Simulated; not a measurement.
RuW2: a bulk modulus from differences

The structure comes from a proposed guess, relaxed at this level; another structure or a mixture of phases may lie lower.

These are results of DFT PBE, scalar-relativistic, plane waves, PAW, not measurements. Plane waves to 420 eV, a 10×10×4 mesh through Γ for the 6-atom cell and 0.10 eV Gaussian smearing; no spin polarisation.

```yaml
crystal:
  lattice:
    - [3.18769, 0.00000, 0.00000]
    - [0.00000, 3.18769, 0.00000]
    - [0.00000, 0.00000, 9.24503]
  atoms:
    - { symbol: Ru, position: [0.00000, 0.50000, 0.89982] }
    - { symbol: Ru, position: [0.50000, 0.00000, 0.10018] }
    - { symbol: W, position: [0.00000, 0.50000, 0.58274] }
    - { symbol: W, position: [0.50000, 0.00000, 0.41726] }
    - { symbol: W, position: [0.50000, 0.00000, 0.76437] }
    - { symbol: W, position: [0.00000, 0.50000, 0.23563] }
```

The cell was set to several volumes, with shape and atoms relaxed at each where symmetry leaves them free. Pressure is positive in compression, and energies count from the lowest row. No row has a gap on its mesh.

| row | V (Å³/atom) | P (GPa) | ΔE (meV/atom) |
| --- | --- | --- | --- |
| 1 | 13.778 | 46.52 | 241.3 |
| 2 | 14.248 | ? | ? |
| 3 | 14.718 | 19.23 | 53.1 |
| 4 | 15.187 | 8.74 | 12.5 |
| 5 | 15.657 | -0.02 | 0.0 |
| 6 | 16.127 | -7.26 | 10.9 |
| 7 | 16.596 | -13.10 | 41.0 |
| 8 | 17.223 | -18.83 | 104.1 |

Question: Find B = −V·ΔP/ΔV from rows 4 and 6 and from rows 1 and 3, and from the two its slope B′ and its value B0 at zero pressure.

Answer: Rows 4 and 6 give −(15.187 + 16.127)/2 × (-7.26 − (8.74))/(16.127 − 15.187) = 266.5 GPa at a mean pressure of 0.74 GPa. Rows 1 and 3 give −(13.778 + 14.718)/2 × (19.23 − (46.52))/(14.718 − 13.778) = 413.6 GPa at a mean pressure of 32.88 GPa. So B′ = (413.6 − 266.5)/(32.88 − (0.74)) = 4.58 and B0 = 266.5 − 4.58 × (0.74) = 263.1 GPa. A third-order Birch–Murnaghan fit to all the energies gives B0 = 261.1 GPa and B′ = 5.3.

Question: Estimate the pressure and energy of row 2.

Answer: From row 5, V0 = 15.657 × (1 + (-0.02)/263.1) = 15.656 Å³/atom. Murnaghan's form P = (B0/B′)·[(V0/V)^B′ − 1] gives (263.1/4.58) × [(15.656/14.248)^4.58 − 1] = 31.01 GPa; the computed pressure is 31.71 GPa, so the estimate is off by -0.70 GPa. The work of compression from row 3, with the mean of the two pressures, gives ΔE = 53.1 + (31.01 + 19.23)/2 × (14.718 − 14.248)/160.2 × 1000 = 126.8 meV/atom (1 eV/Å³ = 160.2 GPa); the computed value is 127.3 meV/atom.

These runs have no spin–orbit coupling, which can matter for W. All volumes keep the k mesh of the relaxed cell. A later test with randomly moved atoms came back to the same energy, though modes that don't fit the test's cell weren't probed.

Wall-clock times with 6 atoms in the input, where recorded: PBE cell relaxation (2 runs), 71 s to 4.3 min each; PBE fixed-volume relaxation (7 runs), 2.6 to 4.2 min each. They ran on one thread of Intel Xeon at 2.5 GHz (Skylake/Cascade Lake). Launch command: `dft run input.yaml --threads 1 --pin off --max-ram 2560MiB --backend cpu --events-out ev --progress --plain --runs-dir out`. This isn't a like-for-like benchmark. The hosts were shared, and the program was a development build.
